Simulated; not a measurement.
A crystal relaxed with r2SCAN has space group P-43m (No. 215) and a = 6.167 Å.

| atom | site | x | y | z |
| --- | --- | --- | --- | --- |
| Xx | 3d | 0.5000 | 0.0000 | 0.0000 |
| Sb | 4e | 0.7495 | 0.2505 | 0.2505 |
| Ga | 1b | 0.5000 | 0.5000 | 0.5000 |

The r2SCAN gap is indirect, 0.76 eV (Γ to R), below the direct gap of 0.99 eV at Γ. With PBE the valence top lies at Γ and the conduction bottom at R, 0.47 eV higher; the smallest vertical gap, at Γ, is 0.71 eV. Meshes: r2SCAN 4×4×4, PBE 4×4×4. r2SCAN's ε∞ is 11.4 in all directions.

Question: Which element is Xx?
A. Tl
B. B
C. Al
D. In

Answer: C. Xx is Al: Al₃GaSb₄, ordered on the zincblende lattice (P-43m) with 8 atoms a cell. Al has 4 Sb at 2.67 Å; Sb has 1 Ga at 2.67 Å and 3 Al at 2.67 Å; Ga has 4 Sb at 2.67 Å.

Spin-unpolarised throughout. Whether this structure exists isn't addressed.

No spin-orbit coupling is included; it can move band edges with weight on the heavy atoms by tenths of an eV.

Cost: 5 timed runs behind this (inputs of 8 atoms) took 7.3 s to 2.5 min of wall time each (median 11 s), on 4 threads of Arm Neoverse V1. For example: r2SCAN single point, 7.3 s; r2SCAN relaxation, 25 s. This isn't a like-for-like benchmark. The hosts were shared, so the times are rough. The program was a development build.
